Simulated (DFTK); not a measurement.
# NbW (Fm-3m) in DFTK: reference runs

Aim: a first look at NbW with PBE, on the cell as given.

Everything below comes from runs of DFTK 0.8.2. Logs are shortened: lines on timing, memory, paths and dates and some standing lists are left out, and cuts for length are marked.

### Step 1. Starting point

Symmetry: Fm-3m, No. 225, cubic system. Conventional cell: a = 5.359 Å, b = 5.359 Å, c = 5.359 Å, α = 90.00°, β = 90.00°, γ = 90.00°. Nb (site symmetry m-3m) has 6 W at 2.68 Å as nearest neighbours. W (site symmetry m-3m) is surrounded by 6 Nb at 2.68 Å.

The cell was built by a generator and needn't be a form met in nature.

### Step 2. Single point, PBE

File run.jl:

```julia
using DFTK
using PseudoPotentialData
using Unitful, UnitfulAtomic
using LinearAlgebra, Printf
include("save.jl")
disable_threading()

# lattice vectors are the columns
lattice = austrip(1u"Å") * [           0.0        2.67934        2.67934;
                  2.67934            0.0        2.67934;
                  2.67934        2.67934            0.0]
symbols   = [:Nb, :W]
positions = [[0.0, 0.0, 0.0],
             [0.5, 0.5, 0.5]]
pseudopotentials = PseudoFamily("dojo.nc.sr.pbe.v0_4_1.standard.upf")
elements = Dict(s => ElementPsp(s, pseudopotentials) for s in unique(symbols))
atoms    = [elements[s] for s in symbols]

build_model(lattice, positions; symmetries=true) =
    model_DFT(lattice, atoms, positions;
              functionals=PBE(),
              temperature=austrip(0.05u"eV"),
              smearing=Smearing.FermiDirac(),
              symmetries)
Ecut  = 41.0  # hartree
kgrid = [9, 9, 9]
tol   = 1e-6
to_GPa = ustrip(uconvert(u"GPa", 1u"hartree/bohr^3"))

model = build_model(lattice, positions)
basis = PlaneWaveBasis(model; Ecut, kgrid)
display(basis)
scfres = self_consistent_field(basis;
                               tol,
                               nbandsalg=AdaptiveBands(model; n_bands_converge=18))
display(scfres.energies)
@printf "Fermi level: %.6f eV\n" ustrip(auconvert(u"eV", something(scfres.εF, NaN)))
forces = compute_forces_cart(scfres)
println("Forces (eV/Å)")
for (s, f) in zip(symbols, forces)
    @printf "%-3s %12.6f %12.6f %12.6f\n" s ustrip.(auconvert.(u"eV/Å", f))...
end
stress = compute_stresses_cart(scfres)
println("Stress (GPa)")
display(round.(stress * to_GPa; digits=4))
println("Levels at the first k-point (eV): ", round.(ustrip.(auconvert.(u"eV", scfres.eigenvalues[1][1:scfres.n_bands_converge])); digits=4))
save_scf!(scfres; forces, stress)
```

Potentials or basis: dojo.nc.sr.pbe.v0_4_1.standard.upf (PBE).

Launch:

```sh
julia --threads=1 run.jl  # save.jl only writes the numbers to a file and isn't shown; printed stress counts tension as positive; times include loading and compiling
```

The log of the run:

```text
PlaneWaveBasis discretization:

    Ecut                 : 41.0 Ha
    fft_size             : (45, 45, 45), 91125 total points
    kgrid                : MonkhorstPack([9, 9, 9])
    num.   red. kpoints  : 729
    num. irred. kpoints  : 35

    Discretized Model(gga_x_pbe+gga_c_pbe, 3D):
        lattice (in Bohr)    : [0         , 5.06322   , 5.06322   ]
                               [5.06322   , 0         , 5.06322   ]
                               [5.06322   , 5.06322   , 0         ]
        unit cell volume     : 259.6 Bohr³

        atoms                : NbW
        pseudopot. family    : PseudoFamily("dojo.nc.sr.pbe.v0_4_1.standard.upf")

        num. electrons       : 27
        spin polarization    : none
        temperature          : 0.0018375 Ha
        smearing             : DFTK.Smearing.FermiDirac()

        terms                : Kinetic()
                               AtomicLocal()
                               AtomicNonlocal()
                               Ewald(nothing)
                               PspCorrection()
                               Hartree()
                               Xc(gga_x_pbe, gga_c_pbe)
                               Entropy()
n     Energy            log10(ΔE)   log10(Δρ)   Diag   Δtime
---   ---------------   ---------   ---------   ----   ------
  1   -137.9645111217                   -0.67    6.7    14.2s
  2   -138.0436935715       -1.10       -1.05    2.4    7.24s
  3   -138.0515692697       -2.10       -1.62    3.5    8.48s
  4   -138.0523089077       -3.13       -2.23    1.5    5.80s
  5   -138.0523516297       -4.37       -2.74    2.6    7.67s
  6   -138.0523539916       -5.63       -3.71    2.3    7.59s
  7   -138.0523540631       -7.15       -4.00    3.9    8.85s
  8   -138.0523540686       -8.26       -4.68    2.0    5.98s
  9   -138.0523540695       -9.05       -5.23    3.0    7.50s
 10   -138.0523540695      -10.49       -5.77    2.6    8.26s
 11   -138.0523540695      -11.30       -6.50    2.9    8.15s
Energy breakdown (in Ha):
    Kinetic             38.5333965
    AtomicLocal         -87.0380459
    AtomicNonlocal      20.3142987
    Ewald               -102.2144959
    PspCorrection       2.8510291
    Hartree             19.0951537
    Xc                  -29.5933451
    Entropy             -0.0003452

    total               -138.052354069497
Fermi level: 14.364535 eV
Forces (eV/Å)
Nb     -0.000000    -0.000000    -0.000000
W      -0.000000    -0.000000    -0.000000
Stress (GPa)
3×3 StaticArraysCore.SMatrix{3, 3, Float64, 9} with indices SOneTo(3)×SOneTo(3):
 0.0113   0.0     0.0
 0.0      0.0113  0.0
 0.0     -0.0     0.0113
Levels at the first k-point (eV): [-59.308, -40.1683, -23.5525, -23.5525, -23.5525, -16.2193, -16.2193, -16.2193, 7.4182, 10.9313, 10.9313, 11.3119, 11.3119, 11.3119, 19.3341, 19.3341, 19.3341, 21.8668]
```

Run time: 3 min. Hardware: 1 thread of Intel Xeon Platinum 8488C (Sapphire Rapids), shared host; peak memory 1.8 GiB.

Results:

* Free energy: -3756.5959 eV
* Pressure: 0.0 GPa
* Band gap on the k mesh: none (metal or under the smearing width)

The run has no spin-orbit coupling, so splittings on W are missing.
